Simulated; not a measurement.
## rocksalt-structured ScC

Level of theory: DFT, PBE, scalar-relativistic, no spin polarisation; plane waves to 420 eV with PAW datasets, Γ-centred 12×12×12 mesh, 0.05 eV Gaussian smearing; PAW files: the program's generated set soft_2.

```xyz
2
Lattice="0.0000 2.3404 2.3404 2.3404 0.0000 2.3404 2.3404 2.3404 0.0000" Properties=species:S:1:pos:R:3 pbc="T T T"
Sc    2.3404    2.3404    2.3404
C     0.0000    0.0000    0.0000
```

The start was a prototype's sites filled with these elements, not a measured cell.

The geometry was relaxed with PBE and stays fixed; the gap of the first row includes a band path, the others are on their meshes. A negative pressure means that the level wants a smaller cell.

| level | k-mesh | gap (eV) | P (GPa) | rough cost (core-min) |
| --- | --- | --- | --- | --- |
| PBE | 12×12×12 | metal | 0.0 | – |
| LDA | 12×12×12 | metal | -9.0 | 0.024 |
| PBE with spin–orbit coupling | 12×12×12 | metal | 0.0 | 0.15 |
| r²SCAN | 12×12×12, 500 eV | metal | -0.2 | 0.07 |
| PBEsol | 12×12×12 | metal | -4.7 | 0.028 |

Question: What do the gap and the pressure become under HSE06 (8×8×8)?

Answer: Gap zero (metallic), pressure -1.0 GPa; cost about 50 core-seconds.

**Why the levels differ.**

To first order a pressure P at this geometry moves the equilibrium volume by ΔV/V ≈ P/B0, with B0 = 153 GPa from PBE's equation of state: PBEsol −4.74/153.5 = −3.1 %, about 12.4 Å³/atom; LDA −9.00/153.5 = −5.9 %, about 12.1 Å³/atom; HSE06 −0.96/153.5 = −0.6 %, about 12.7 Å³/atom (from 12.82). These are estimates, not relaxations.

The pressures rise from LDA over PBEsol to PBE. The gradient terms favour an uneven density and so weaken the binding; PBEsol's are smaller than PBE's, and LDA has none.

The cell is a metal with an odd number of electrons, and spin polarisation wasn't tried.

The hybrid's mesh is coarser. The hybrid's pressure is less tightly converged. Pressures are a third of the stress tensor's trace; costs are rough, on shared cores (Intel(R) Xeon(R) Platinum 8488C (Sapphire Rapids)).
